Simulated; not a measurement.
**Bands of MgF2**

```
Mg F
1.0
     3.11236    0.00000    0.00000
    -1.55618    2.69538    0.00000
     0.00000    0.00000    5.15123
Mg F
1 2
Direct
  0.00000 0.00000 0.00000
  0.33333 0.66667 0.18271
  0.66667 0.33333 0.81729
```

Atom numbers follow the list: Mg1, F2, F3.

The structure comes from a relaxation in the same program, started in the CdI2 type, and has space group P-3m1. Whether it is a known phase or the ground state wasn't checked.

Level of theory: DFT, PBE, all-electron LAPW, scalar-relativistic.

Settings: a Γ-centred 13×13×7 k mesh, Fermi–Dirac smearing of 0.05 eV, basis error target 1 meV/atom, no spin polarisation.

Points in fractions of the reciprocal vectors of this cell: Γ (0, 0, 0), M (0.5, 0, 0), K (0.333, 0.333, 0), A (0, 0, 0.5), L (0.5, 0, 0.5), H (0.333, 0.333, 0.5). The path joins them by straight lines in the order Γ–M–K–Γ–A–L–H–A–L; legs that retrace an earlier one aren't tabulated. Energies are in eV from the top of the valence band.

Q: Is there a gap, and where are the band edges?

A: 6.88 eV, indirect from the line K (0.333, 0.333, 0)–Γ to Γ.

Q: List the levels between -8 and 6 eV at the symmetry points.

A: 
Γ: -2.13, -1.12 (×2), -0.47 (×2), -0.12
M: -2.87, -2.27, -1.47, -0.66 (×2), -0.35
K: -2.48, -2.19 (×2), -1.08, -0.39 (×2)
A: -1.90, -1.11 (×2), -0.51, -0.48 (×2)
L: -2.90, -2.36, -1.45, -0.68, -0.51, -0.34
H: -2.43, -2.26 (×2), -1.15, -0.29 (×2)

Kohn–Sham gaps of semilocal functionals usually fall short of measured ones.

Time and hardware: the run behind this (3 atoms in its input) took 31 s on one thread (processor not recorded). The program was a development build.
